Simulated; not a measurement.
Space group P-3m1 (No. 164). a = 4.925 Å, b = 4.925 Å, c = 6.557 Å, α = 90.00°, β = 90.00°, γ = 120.00°
```
atom  site  symmetry       x       y       z
  Zn    2d       3m. 0.3333  0.6667  0.1885
  Pb    1a      -3m. 0.0000  0.0000  0.0000
  Pb    2d       3m. 0.3333  0.6667  0.6636
```

Equation of state of this Zn2Pb3 structure (not necessarily the ground state), with shape and atoms relaxed at each volume where symmetry leaves them free. It has no gap at any of these volumes. Level of theory: DFT PBE, scalar-relativistic, plane waves, PAW.

Plane waves to 420 eV, a k mesh through Γ of 6×6×6 on the computed 5-atom cell and Gaussian smearing (0.10 eV); no spin polarisation.

```json
{"V (Å³/atom)": "24.238", "E − E(largest V) (meV/atom)": "34.19", "P (GPa)": "6.66"}
{"V (Å³/atom)": "25.064", "E − E(largest V) (meV/atom)": "5.70", "P (GPa)": "4.51"}
{"V (Å³/atom)": "25.891", "E − E(largest V) (meV/atom)": "-12.65", "P (GPa)": "2.73"}
{"V (Å³/atom)": "26.717", "E − E(largest V) (meV/atom)": "-22.54", "P (GPa)": "1.23"}
{"V (Å³/atom)": "27.543", "E − E(largest V) (meV/atom)": "-25.45", "P (GPa)": "-0.01"}
{"V (Å³/atom)": "28.369", "E − E(largest V) (meV/atom)": "-22.33", "P (GPa)": "-1.02"}
{"V (Å³/atom)": "29.196", "E − E(largest V) (meV/atom)": "-15.96", "P (GPa)": "-1.83"}
{"V (Å³/atom)": "30.298", "E − E(largest V) (meV/atom)": "0.00", "P (GPa)": "-2.75"}
```

Fit a third-order Birch–Murnaghan equation, E = E0 + (9V0B0/16)·[(x − 1)³B0' + (x − 1)²(6 − 4x)] with x = (V0/V)^(2/3), to E(V).

V0 = 27.54 Å³/atom, B0 = 36 GPa, B0' = 5.7.

Spin-orbit coupling is left out, which matters for the bands of heavy elements.

The cell was found from a structure generator's guess, not taken from experiment.

Time and hardware: of two of the runs behind this (PBE cell relaxation; inputs of 5 atoms), the shorter took 16 s of wall time and the longer 37 s, on one thread of Intel Xeon Platinum 8375C (Ice Lake). Launch command: `dft run input.yaml --threads 1 --pin off --max-ram 2560MiB --backend cpu --events-out ev --progress --plain --runs-dir out`. The hosts were shared with other jobs. The program was a development build.
